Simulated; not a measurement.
All numbers below come from DFT PBE, scalar-relativistic, plane waves, PAW. All cells share a 420 eV cutoff and Γ-centred k meshes spaced about 0.3 Å⁻¹ or finer (0.25 for metals, 2π included). No spin polarisation.

Relaxed forms of Li4SiN2:

Cell 1.

Space group Cm (No. 8). a = 12.056 Å, b = 3.021 Å, c = 5.380 Å, α = 90.00°, β = 90.29°, γ = 90.00°
| atom | site | symmetry | x | y | z |
| --- | --- | --- | --- | --- | --- |
| Li | 2a | m | 0.2830 | 0.0000 | 0.1158 |
| Li | 2a | m | 0.4688 | 0.5000 | 0.4124 |
| Li | 2a | m | 0.0116 | 0.5000 | 0.8517 |
| Li | 2a | m | 0.1443 | 0.0000 | 0.6718 |
| Si | 2a | m | 0.1287 | 0.5000 | 0.2419 |
| N | 2a | m | 0.0618 | 0.5000 | 0.5170 |
| N | 2a | m | 0.1058 | 0.0000 | 0.0611 |

Cell 2.

Space group Imm2 (No. 44). a = 3.391 Å, b = 7.258 Å, c = 7.346 Å, α = 90.00°, β = 90.00°, γ = 90.00°
```
atom  site  symmetry       x       y       z
  Li    4d       m.. 0.0000  0.2447  0.4271
  Li    4d       m.. 0.0000  0.1864  0.7239
  Si    2a       mm2  0.0000  0.0000  0.0453
   N    4d       m.. 0.5000  0.7148  0.6364
```

Cell 3.

Space group Cm (No. 8). a = 9.432 Å, b = 3.849 Å, c = 6.009 Å, α = 90.00°, β = 122.59°, γ = 90.00°
```csv
atom,site,symmetry,x,y,z
Li,2a,m,0.1244,0.0000,0.5619
Li,2a,m,0.8014,0.5000,0.0843
Li,2a,m,0.8010,0.0000,0.4476
Li,2a,m,0.9628,0.5000,0.6885
Si,2a,m,0.5387,0.5000,0.0694
N,2a,m,0.7311,0.5000,0.3584
N,2a,m,0.0420,0.0000,0.7899
```

Their energies and Kohn–Sham gaps, in order of energy:

```csv
row,ΔE (meV/atom),gap on mesh (eV)
a,0,0.77
b,80,none
c,188,0.50
```

Question: Which row belongs to which cell?

Answer: Row a is cell 3, row b is cell 1, row c is cell 2. Counting Li or Si atoms around N (for each partner element, those within 1.25 times its shortest distance or 1.15 times the sum of covalent radii, where it is the nearest in units of that sum or under 1.3; a plus sign parts groups by distance over the sum of covalent radii; a slash parts the counts of unlike sites): cell 1 (Cm, 14.0 Å³/atom) has N 6/6+1; cell 2 (Imm2, 12.9 Å³/atom) has N 6; cell 3 (Cm, 13.1 Å³/atom) has N 6.

Gaps are read on each cell's k mesh and can be smaller between its points; Kohn–Sham gaps at this level usually fall short of measured ones, and a small gap can close altogether. Trial moments fell under 0.15 μB along the way in Cm; another start might hold them. With atoms moved at random, cell 3 came back. Cell 1 and cell 2 had no clear such test and can be saddle points.

Wall times, where recorded: PBE single point (2 runs, 7 atoms), 23 to 27 s each on one thread; PBE cell relaxation (3 runs, 7 atoms), 31 s to 1.9 min each on one thread; PBE phonon run, 7.8 min on 3 threads. They ran on Intel Xeon 6975P-C (Granite Rapids). Launch command of the longest: `dft run input.yaml --threads 3 --pin off --max-ram 7680MiB --backend cpu --events-out ev --progress --plain --runs-dir out`. The times give a sense of scale, and aren't a controlled comparison. The hosts were shared, and the program was a development build.
